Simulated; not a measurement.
# BiPt in the zincblende structure

Computed with an electronic-structure code (plane waves, PAW, 420 eV cutoff): PBE, scalar-relativistic, no spin polarisation, Γ-centred 10×10×10 mesh, 0.05 eV Gaussian smearing; PAW files: the program's generated set soft_2.

```cif
data_structure
_symmetry_space_group_name_H-M 'F-43m'
_symmetry_Int_Tables_number 216
_cell_length_a 6.2418
_cell_length_b 6.2418
_cell_length_c 6.2418
_cell_angle_alpha 90.000
_cell_angle_beta 90.000
_cell_angle_gamma 90.000
_cell_volume 243.18
loop_
_atom_site_label
_atom_site_type_symbol
_atom_site_symmetry_multiplicity
_atom_site_Wyckoff_symbol
_atom_site_fract_x
_atom_site_fract_y
_atom_site_fract_z
_atom_site_occupancy
Pt1 Pt 4 a 0.00000 0.00000 0.00000 1
Bi1 Bi 4 d 0.25000 0.25000 0.75000 1
```

This is a trial structure; measured cells of the compound in the Crystallography Open Database are in space group P63/mmc.

The cell above was scaled in volume, its shape and atoms being fixed by the lattice's symmetry. Energies are counted from the cell above.

The cell is relaxed to zero pressure at this level.

```tsv
V (Å³/atom)	ΔE (meV/atom)	P (GPa)
28.73	20.9	4.3
29.18	10.8	2.9
29.79	2.7	1.4
30.40	0.0	0.0
31.00	2.4	-1.3
31.61	?	?
32.52	28.2	-4.0
33.44	54.4	-5.2
```

Question: Fill in the withheld row.

Answer: ΔE (meV/atom): 9.6, P (GPa): -2.5.

Question: What do the points give for the equilibrium volume, the bulk modulus and its pressure derivative (third-order Birch–Murnaghan)?

Answer: V0 = 30.39 Å³/atom, B0 = 67 GPa, B0′ = 3.9.

B0·V0 = 66.9 GPa × 30.39 Å³ = 12.70 eV/atom sets the scale: near the minimum ΔE ≈ ½ B0 V0 x², with x = V/V0 − 1, and a pressure of 0.7 GPa squeezes the volume by about 1 %. At the ends of the curve: x = −5.5 % predicts 19.1 meV/atom and the run gives 20.9; x = +10.0 % predicts 63.7 meV/atom and the run gives 54.4. Compression costs more and expansion less than the parabola says, since the crystal stiffens as it shrinks; B0′ measures that.

Scalar-relativistic only: spin–orbit splittings of the heavy atoms' levels are missing. The run is a metal.

Timing: 8 of the runs behind this (PBE single point; inputs of 2 atoms) needed 1.8 to 20 s of wall time each (median 2.2 s), on 2 threads of Arm Neoverse V2. Launch command: `dft run input.yaml --threads 2 --pin off --max-ram 2662MiB --backend cpu --events-out ev --progress --plain --runs-dir out`. The hosts were shared, and the program was a development build.
